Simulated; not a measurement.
**W2Br3F2: competing structures**

Method: DFT PBE, scalar-relativistic, plane waves, PAW. All cells share a 420 eV cutoff and Γ-centred k meshes spaced at most about 0.3 Å⁻¹ (about 0.25 or finer for metals, 2π included). No spin polarisation.

Formation energies are uncorrected and refer to the elements' standard structures at the same level (F₂ as a molecule). The references include crystalline Br.

These are static total energies at zero pressure. The comparison covers the computed candidates alone. No dispersion correction is applied, so the spacing and binding between layers, chains or molecules are poorly described (Pmmn at 32.8 Å³/atom, Pmmn at 36.1 Å³/atom), and this can change margins and order among such cells. Spin–orbit coupling, which can matter for W, is left out. In C2/m an odd number of electrons in the primitive cell allows no gap without spin; a larger cell or a magnetic state could open one. A magnetic state wasn't ruled out in cells without spin, among them Pmmn at 32.8 Å³/atom, Pmmn at 36.1 Å³/atom, C2/m. The reference form of Br is held partly by dispersion forces, which this level lacks.

Invented guesses were relaxed alike, and ends that match in structure were merged. ΔE counts from the first row. Coordination counts Br or F atoms around W (for each partner element, those within 1.25 times its shortest distance or 1.15 times the sum of covalent radii, where it is the nearest in units of that sum or under 1.3). The ends were matched against large subsets of the Crystallography Open Database and the Materials Project, so a missing match doesn't prove that a structure is unreported.

```json
{"#": "1", "reached from": "a cell proposed by chemical analogy", "type and space group": "Pmmn (No. 59)", "atoms": "14", "Å³/atom": "32.8", "coordination": "W 4", "ΔE (meV/atom)": "0", "gap on mesh (eV)": "0.00", "in databases": "no match"}
{"#": "2", "reached from": "a cell proposed by chemical analogy", "type and space group": "Pmmn (No. 59)", "atoms": "14", "Å³/atom": "36.1", "coordination": "W 4", "ΔE (meV/atom)": "58", "gap on mesh (eV)": "0.00", "in databases": "no match"}
{"#": "3", "reached from": "Tb2Al3Si2 type (C2/m)", "type and space group": "C2/m (No. 12)", "atoms": "7", "Å³/atom": "22.2", "coordination": "W 5", "ΔE (meV/atom)": "167", "gap on mesh (eV)": "0.00", "in databases": "no match"}
```

The lowest: Space group Pmmn (No. 59), orthorhombic, a = 4.024 Å, b = 13.715 Å, c = 8.321 Å. W has 2 F at 2.04 Å, 1 W at 2.23 Å, 1 Br at 2.46 Å and 1 Br at 2.63 Å; around Br on a site of symmetry mm2 lie 2 W at 2.63 Å; around Br on a site of symmetry m lies 1 W at 2.46 Å; F is surrounded by 2 W at 2.04 Å. Its energy over the elements is −0.86 eV/atom. Whether it is stable depends on the other phases of the system, which aren't compared here. An observed structure of this formula, if there is one, may be missing.

```xyz
14
Lattice="4.0241 0.0000 0.0000 0.0000 13.7152 0.0000 0.0000 0.0000 8.3213" Properties=species:S:1:pos:R:3 pbc="T T T"
W     2.0121    5.7412    0.5626
W     0.0000    1.1164    7.7588
W     2.0121    7.9740    0.5626
W     0.0000   12.5989    7.7588
Br    2.0121    6.8576    2.9483
Br    0.0000    0.0000    5.3730
Br    2.0121    8.9220    6.6164
Br    0.0000    2.0644    1.7049
Br    2.0121    4.7932    6.6164
Br    0.0000   11.6509    1.7049
F     0.0000    5.4134    0.7160
F     2.0121    1.4442    7.6054
F     0.0000    8.3018    0.7160
F     2.0121   12.2710    7.6054
```

The second: Space group Pmmn (No. 59), orthorhombic, a = 4.835 Å, b = 14.535 Å, c = 7.195 Å. W has 1 F at 1.92 Å, 1 W at 2.25 Å and 3 Br at 2.55–2.63 Å; Br on a site of symmetry m is surrounded by 2 W at 2.55 Å; Br on a site of symmetry mm2 has 2 W at 2.63 Å; F has 1 W at 1.92 Å. Counting Br or F atoms around W, the first and the second both have W 4. Cells relaxed within their symmetry can be saddle points. Some candidate types were left out of the draw beforehand, so a known form may be missing.
